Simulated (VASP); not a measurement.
# SnTe (Fm-3m) in VASP: further runs

Aim: see how the results for SnTe move with the level of theory and the settings. Levels: r2SCAN, HSE06, PBE. Tasks: single point.

Program: VASP 6.6.1. These are calculated values, not measurements. Logs are shortened: lines on timing, memory, paths and dates and some standing lists are left out, and cuts for length are marked.

**Measured values to compare with.**

From a printed reference work, textbook, for a bulk crystal of SnTe at 300 K: band gap 0.18 eV (direct).

The results are compared with them further down.

## Step 1: The cell of the first run

It takes space group Fm-3m (No. 225, cubic). The conventional cell has a = 6.379 Å, b = 6.379 Å, c = 6.379 Å, α = 90.00°, β = 90.00°, γ = 90.00°. Within 4.2 Å of Sn (site symmetry m-3m) lie 6 Te at 3.19 Å. Within 4.2 Å of Te (site symmetry m-3m) lie 6 Sn at 3.19 Å.

## Step 2: Single point, r2SCAN

The input, POSCAR:

```
SnTe
1.0
    0.0000000000      3.1893545765      3.1893545765
    3.1893545765      0.0000000000      3.1893545765
    3.1893545765      3.1893545765      0.0000000000
Sn Te
1 1
Direct
    0.0000000000      0.0000000000      0.0000000000
    0.5000000000      0.5000000000      0.5000000000
```

The input, INCAR.step1:

```
SYSTEM = SnTe
PREC = Accurate ; ENCUT = 550
ISMEAR = -1 ; SIGMA = 0.02
LREAL = .FALSE. ; LASPH = .TRUE.
NELM = 120 ; NBANDS = 17
GGA = PE ; ALGO = Normal
EDIFF = 1E-5 ; LWAVE = .TRUE.
LCHARG = .FALSE. ; GGA_COMPAT = .FALSE.
```

The input, INCAR.step2:

```
SYSTEM = SnTe
PREC = Accurate ; ENCUT = 550
EDIFF = 1E-6 ; ISMEAR = -1
SIGMA = 0.02 ; LREAL = .FALSE.
LASPH = .TRUE. ; NELM = 120
ALGO = Normal ; ISIF = 2
LWAVE = .FALSE. ; LCHARG = .FALSE.
METAGGA = R2SCAN ; LMIXTAU = .TRUE.
NBANDS = 17 ; ISTART = 1
GGA_COMPAT = .FALSE.
```

The input, KPOINTS:

```
regular mesh
0
G
  6 6 6
  0 0 0
```

Potentials or basis: VASP PAW PBE potentials, release 64 (Sn_d, Te).

Command:

```bash
cat potpaw_PBE.64/Sn_d/POTCAR potpaw_PBE.64/Te/POTCAR > POTCAR
cp INCAR.step1 INCAR
mpirun -np 1 vasp_std > vasp.out
cp INCAR.step2 INCAR
mpirun -np 1 vasp_std > vasp.out
```

OUTCAR:

```text
SYSTEM = SnTe
   PREC = Accurate
   ENCUT = 550
   EDIFF = 1E-6
   ISMEAR = -1
   LREAL = .FALSE.
   LASPH = .TRUE.
   NELM = 120
   ISIF = 2
   METAGGA = R2SCAN
   ISTART = 1

 ion  position               nearest neighbor table
   1  0.000  0.000  0.000-   2 3.19   2 3.19   2 3.19   2 3.19   2 3.19   2 3.19
   2  0.500  0.500  0.500-   1 3.19   1 3.19   1 3.19   1 3.19   1 3.19   1 3.19

  LATTYP: Found a face centered cubic cell.
 ALAT       =     6.3787091530

  Lattice vectors:

 A1 = (   0.0000000000,   3.1893545765,   3.1893545765)
 A2 = (   3.1893545765,   0.0000000000,   3.1893545765)
 A3 = (   3.1893545765,   3.1893545765,   0.0000000000)

Analysis of symmetry for initial positions (statically):
=====================================================================
 Subroutine PRICEL returns:
 Original cell was already a primitive cell.

 Routine SETGRP: Setting up the symmetry group for a
 face centered cubic supercell.

 Subroutine GETGRP returns: Found 48 space group operations
 (whereof 48 operations were pure point group operations)
 out of a pool of 48 trial point group operations.

The static configuration has the point symmetry O_h .

Analysis of symmetry for dynamics (positions and initial velocities):
=====================================================================
 Subroutine PRICEL returns:
 Original cell was already a primitive cell.

 Routine SETGRP: Setting up the symmetry group for a
 face centered cubic supercell.

 Subroutine GETGRP returns: Found 48 space group operations
 (whereof 48 operations were pure point group operations)
 out of a pool of 48 trial point group operations.

The dynamic configuration has the point symmetry O_h .

 Subroutine INISYM returns: Found 48 space group operations
 (whereof 48 operations are pure point group operations),
 and found     1 'primitive' translations

----------------------------------------------------------------------------------------

                                     Primitive cell

  volume of cell :      64.8841

  direct lattice vectors                    reciprocal lattice vectors
     0.000000000  3.189354576  3.189354576    -0.156771531  0.156771531  0.156771531
     3.189354576  0.000000000  3.189354576     0.156771531 -0.156771531  0.156771531
     3.189354576  3.189354576  0.000000000     0.156771531  0.156771531 -0.156771531

  length of vectors
     4.510428497  4.510428497  4.510428497     0.271536257  0.271536257  0.271536257

  position of ions in fractional coordinates (direct lattice)
     0.000000000  0.000000000  0.000000000
     0.500000000  0.500000000  0.500000000

  ion indices of the primitive-cell ions
   primitive index   ion index
                 1           1
                 2           2

----------------------------------------------------------------------------------------

 KPOINTS: regular mesh

Automatic generation of k-mesh.
 Grid dimensions read from file:
 generate k-points for:    6    6    6

 Generating k-lattice:

  Cartesian coordinates                     Fractional coordinates (reciprocal lattice)
    -0.026128589  0.026128589  0.026128589     0.166666667  0.000000000  0.000000000
     0.026128589 -0.026128589  0.026128589     0.000000000  0.166666667  0.000000000
     0.026128589  0.026128589 -0.026128589     0.000000000  0.000000000  0.166666667

  Length of vectors
     0.045256043  0.045256043  0.045256043

  Shift w.r.t. Gamma in fractional coordinates (k-lattice)
     0.000000000  0.000000000  0.000000000

 Subroutine IBZKPT returns following result:
 ===========================================

 Found     16 irreducible k-points:

 Following reciprocal coordinates:
            Coordinates               Weight
  0.000000  0.000000  0.000000      1.000000
  0.166667  0.000000  0.000000      8.000000
  0.333333  0.000000  0.000000      8.000000
  0.500000  0.000000  0.000000      4.000000
  0.166667  0.166667  0.000000      6.000000
  0.333333  0.166667  0.000000     24.000000
[... 8 lines left out ...]
 -0.333333  0.333333  0.166667     24.000000
 -0.333333  0.500000  0.166667     12.000000
   k-points           NKPTS =     16   k-points in BZ     NKDIM =     16   number of bands    NBANDS=     17
   number of dos      NEDOS =    301   number of ions     NIONS =      2
   total plane-waves  NPLWV =  46656
   dimension x,y,z NGX =    36 NGY =   36 NGZ =   36
   dimension x,y,z NGXF=    72 NGYF=   72 NGZF=   72
   ions per type =               1   1
   NGX,Y,Z   is equivalent  to a cutoff of  13.27, 13.27, 13.27 a.u.
   NGXF,Y,Z  is equivalent  to a cutoff of  26.54, 26.54, 26.54 a.u.
 SYSTEM =  SnTe
   PREC   = accura    normal or accurate (medium, high low for compatibility)
   ISTART =      1    job   : 0-new  1-cont  2-samecut
   ICHARG =      0    charge: 1-file 2-atom 10-const
   ISPIN  =      1    spin polarized calculation?
   LNONCOLLINEAR =      F non collinear calculations
   LSORBIT =      F    spin-orbit coupling
   LASPH  =      T    aspherical Exc in radial PAW
   ENCUT  =  550.0 eV  40.42 Ry    6.36 a.u.   8.62  8.62  8.62*2*pi/ulx,y,z
   NELM   =    120;   NELMIN=  2; NELMDL=  0     # of ELM steps
   EDIFF  = 0.1E-05   stopping-criterion for ELM
   LREAL  =      F    real-space projection
   EDIFFG = 0.1E-04   stopping-criterion for IOM
   NSW    =      0    number of steps for IOM
   IBRION =     -1    ionic relax: 0-MD 1-quasi-New 2-CG
   NFREE  =      0    steps in history (QN), initial steepest desc. (CG)
   ISIF   =      2    stress and relaxation
   ISYM   =      2    0-nonsym 1-usesym 2-fastsym
   POTIM  = 0.5000    time-step for ionic-motion
   TEBEG  =    0.0;   TEEND  =   0.0 temperature during run
   PSTRESS=    0.0 pullay stress
   NELECT =      20.0000    total number of electrons
   NUPDOWN=      -1.0000    fix difference up-down
   EMIN   =  10.00;   EMAX   =-10.00  energy-range for DOS
   EFERMI =   0.00;   METHOD = LEGACY
   ISMEAR =    -1;   SIGMA  =   0.02  broadening in eV -4-tet -1-fermi 0-gaus
   EFERMI_NEDOS =   21; number of points for ismear=-14 and -15
   IALGO  =     38    algorithm
   IMIX   =      4    mixing-type and parameters
     AMIX     =   0.40;   BMIX     =  1.00
     AMIX_MAG =   1.60;   BMIX_MAG =  1.00
  volume/ion in A,a.u.               =      32.44       218.93
  Fermi-wavevector in a.u.,A,eV,Ry     =   1.105873  2.089797 16.639322  1.222956
  Thomas-Fermi vector in A             =   2.242366
   LORBIT       =      0    0 simple, 1 ext, 2 COOP (PROOUT), +10 PAW based schemes
   METAGGA = R2SCAN    functional components
   LHFCALC =     F    Hartree Fock is set to
   AEXX    =    0.0000 exact exchange contribution
   IVDW    =     0    specifies the selected vdW correction
   LEPSILON=     F    determine dielectric tensor
   LRPA    =     F    only Hartree local field effects (RPA)
 non-spin polarized calculation
  energy-cutoff  :      550.00
  volume of cell :       64.88
 maximum number of plane-waves:      1932
 NGX is ok and might be reduce to    36

 number of electron      20.0000002 magnetization

 Free energy of the ion-electron system (eV)
  ---------------------------------------------------
  ext. energy  EPLUGINS =         0.00000000
  ---------------------------------------------------
  free energy    TOTEN  =       -50.68442580 eV

  energy without entropy =      -50.68424128  energy(sigma->0) =      -50.68433354

 E-fermi :   6.6282     XC(G=0):  -9.8928

 val. band max:        6.5565824795   @ k =   0.5000   0.0000   0.0000
 cond. band min:       6.6998039615   @ k =   0.5000   0.0000   0.0000
 fundamental gap:      0.1432214821
 Fermi energy:         6.6281922064

 k-point     1 :       0.0000    0.0000    0.0000
  band No.  band energies     occupation
      1     -16.1892      2.00000
      2     -16.1892      2.00000
      3     -16.1806      2.00000
      4     -16.1806      2.00000
      5     -16.1806      2.00000
      6      -6.6562      2.00000
[... 9 lines left out ...]
     16      11.5989      0.00000
     17      13.5859      0.00000

 k-point     2 :       0.1667    0.0000    0.0000
  band No.  band energies     occupation
      1     -16.1903      2.00000
      2     -16.1903      2.00000
      3     -16.1803      2.00000
      4     -16.1793      2.00000
      5     -16.1793      2.00000
      6      -6.4247      2.00000
[... 9 lines left out ...]
     16      12.1589      0.00000
     17      15.1778      0.00000

 k-point     3 :       0.3333    0.0000    0.0000
  band No.  band energies     occupation
      1     -16.1927      2.00000
      2     -16.1927      2.00000
      3     -16.1795      2.00000
      4     -16.1763      2.00000
      5     -16.1762      2.00000
      6      -5.8258      2.00000
[... 9 lines left out ...]
     16      13.6980      0.00000
     17      17.5458      0.00000

 k-point     4 :       0.5000    0.0000    0.0000
  band No.  band energies     occupation
      1     -16.1940      2.00000
      2     -16.1940      2.00000
      3     -16.1791      2.00000
      4     -16.1747      2.00000
      5     -16.1746      2.00000
      6      -5.3872      2.00000
[... 9 lines left out ...]
     16      15.6910      0.00000
     17      15.6910      0.00000
[... 183 lines left out ...]
      1     -16.1986      2.00000
      2     -16.1895      2.00000
      3     -16.1803      2.00000
      4     -16.1750      2.00000
      5     -16.1736      2.00000
      6      -5.4076      2.00000
[... 9 lines left out ...]
     16      15.2610      0.00000
     17      15.9164      0.00000

 k-point    15 :      -0.3333    0.3333    0.1667
  band No.  band energies     occupation
      1     -16.1990      2.00000
      2     -16.1906      2.00000
      3     -16.1777      2.00000
      4     -16.1769      2.00000
      5     -16.1723      2.00000
      6      -5.1099      2.00000
[... 9 lines left out ...]
     16      16.7431      0.00000
     17      16.9851      0.00000

 k-point    16 :      -0.3333    0.5000    0.1667
  band No.  band energies     occupation
      1     -16.2024      2.00000
      2     -16.1881      2.00000
      3     -16.1808      2.00000
      4     -16.1743      2.00000
      5     -16.1710      2.00000
      6      -5.0283      2.00000
[... 9 lines left out ...]
     16      16.8748      0.00000
     17      18.0778      0.00000

------------------------ aborting loop because EDIFF is reached ----------------------------------------

  FORCE on cell =-STRESS in cart. coord.  units (eV):
  Direction    XX          YY          ZZ          XY          YZ          ZX
  --------------------------------------------------------------------------------------
  -------------------------------------------------------------------------------------
  Total        0.0011011      0.0011011      0.0011011     -0.0000000     -0.0000000      0.0000000
  in kB        0.0271896      0.0271896      0.0271896     -0.0000000     -0.0000000      0.0000000
  external PRESSURE =       0.0271896 kB  Pullay stress =       0.0000000 kB

 VOLUME and BASIS-vectors are now :
 -----------------------------------------------------------------------------
  energy-cutoff  :      550.00
  volume of cell :       64.88
      direct lattice vectors                 reciprocal lattice vectors
     0.000000000  3.189354576  3.189354576    -0.156771531  0.156771531  0.156771531
     3.189354576  0.000000000  3.189354576     0.156771531 -0.156771531  0.156771531
     3.189354576  3.189354576  0.000000000     0.156771531  0.156771531 -0.156771531

 POSITION                                       TOTAL-FORCE (eV/Angst)
 -----------------------------------------------------------------------------------
      0.00000      0.00000      0.00000        -0.000000     -0.000000     -0.000000
      3.18935      3.18935      3.18935         0.000000      0.000000      0.000000
 -----------------------------------------------------------------------------------
    total drift:                               -0.000000      0.000000      0.000000

  FREE ENERGIE OF THE ION-ELECTRON SYSTEM (eV)
  ---------------------------------------------------
  free  energy   TOTEN  =       -50.6844258000 eV

  energy  without entropy=      -50.6842412792  energy(sigma->0) =      -50.68433354
```

Run time: 2.1 min. Hardware: 1 thread of Intel Xeon 8481C, shared host; peak memory 0.21 GiB.

What came out:

```
Free energy            : -50.6844 eV
Pressure               : 0.0 GPa
Band gap on the k mesh : 0.14 eV
```

Caveat: semilocal functionals underestimate gaps, and a narrow one can read as zero; the PAW data sets were made with another functional, which shifts forces and pressure a little; spin-orbit coupling is left out, which moves the levels of the heavy elements.

(Part 1 of 3 ends here.)
